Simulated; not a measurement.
Zr, DFT, r2SCAN, PAW with the program's default frozen-core files, scalar-relativistic, run on 1 thread of Arm Neoverse V1 on a shared host.

The cell was built from the bcc type and relaxed in the same program; it needn't be a known or the stable phase. The listed cell was then made from it by scaling, straining or moving an atom.

Command: `dft run input.yaml --threads 1 --pin off --max-ram 2048MiB --backend cpu --events-out ev --progress --plain --runs-dir out`

```yaml
crystal:
  lattice:
    - [-1.8109579899, 1.8109579899, 1.8109579899]
    - [1.8109579899, -1.8109579899, 1.8109579899]
    - [1.8109579899, 1.8109579899, -1.8109579899]
  atoms:
    - { symbol: Zr, position: [0.0, 0.0, 0.0] }
kpoints:
  mp_grid: { grid: [16, 16, 16] }
scf:
  occupations: { method: fermi_dirac, width: 0.05 }
hamiltonian:
  xc: r2scan
  pseudopotentials: { kind: paw }
output:
  forces: true
  stress: true
  eigenvalues: true
  efg: { contact_densities: true }
```

(1) How large is the problem that the program sets up?

(2) Estimate the wall time and the peak memory.

(3) And the same cell and mesh by all-electron LAPW, asked for forces, stress, eigenvalues, on the same hardware?

Answers

(1) 145 irreducible k-points, 603 plane waves at Γ, 10 bands.

(2) 5.4 s of wall time for 6 SCF iterations, with a peak of 0.4 GiB. Times on shared machines scatter by tens of per cent.

(3) 14 s, peak memory 0.38 GiB.
